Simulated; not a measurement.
The numbers come from plane-wave PAW DFT: r2SCAN, no spin polarisation, 500 eV, 6×6×6 Γ-centred k points, gaussian occupations (width 0.0637 eV). Nothing was relaxed.

Computed maps in the lattice plane spanned by b (left to right, 7.24 Å, 22 points from zero) and c (bottom to top, 7.24 Å, 22 points from zero), 60° apart, at height 0.250 along a. The fields are smooth PAW ones with compensation charges, not the true ones near nuclei.

Valence density. Digits on a logarithmic scale: 0 up to 0.03 e/Å³, each further digit a factor of 1.6, 9 from 1.3 e/Å³ up:
```
4455442111123455444444
4567765310024577765444
4678987531024689986544
4579999752114689998654
3579908974113589669864
3358977985211479969974
3246899986310247999975
3124678876310024788875
2112356665310002456654
2111223443210000134443
2233322221111111111222
2455543210012333211001
3567776420013566542101
3578888642124678875311
2578878864224689997531
2478725886323689789752
2368852787422579709864
2246887887532368999974
3124688887531246899875
3112467776531124577765
3211234555421112355654
3333222233222233334444
```

Task: The cell is Cs2ReCl6. Which atoms lie within 0.2 Å of this plane, and where (fractions of b and c)?

Result: Cs at (0.25, 0.25), Cl at (0.76, 0.24), Cl at (0.76, 0.76), Cl at (0.24, 0.76). The whole cell:
```yaml
crystal:
  lattice:
    - [0.00000, 5.11859, 5.11859]
    - [5.11859, 0.00000, 5.11859]
    - [5.11859, 5.11859, 0.00000]
  atoms:
    - { symbol: Re, position: [0.00000, 0.00000, 0.00000] }
    - { symbol: Cs, position: [0.25000, 0.25000, 0.25000] }
    - { symbol: Cs, position: [0.75000, 0.75000, 0.75000] }
    - { symbol: Cl, position: [0.76000, 0.24000, 0.24000] }
    - { symbol: Cl, position: [0.24000, 0.76000, 0.24000] }
    - { symbol: Cl, position: [0.24000, 0.76000, 0.76000] }
    - { symbol: Cl, position: [0.76000, 0.24000, 0.76000] }
    - { symbol: Cl, position: [0.24000, 0.24000, 0.76000] }
    - { symbol: Cl, position: [0.76000, 0.76000, 0.24000] }
```

Origin: a known structure type with other elements, at an estimated volume, so it need not be a known compound. Caveats: many states at the Fermi level without spin polarisation, so a magnetic state may lie lower.

Time and hardware: the run behind this (9 atoms in its input) took 1.9 min (wall time) on one thread of Arm Neoverse V2. Launch command: `dft run input.yaml --threads 1 --pin off --max-ram 2560MiB --backend cpu --events-out ev --progress --plain --runs-dir out`. The host was shared with other jobs. The program was a development build.
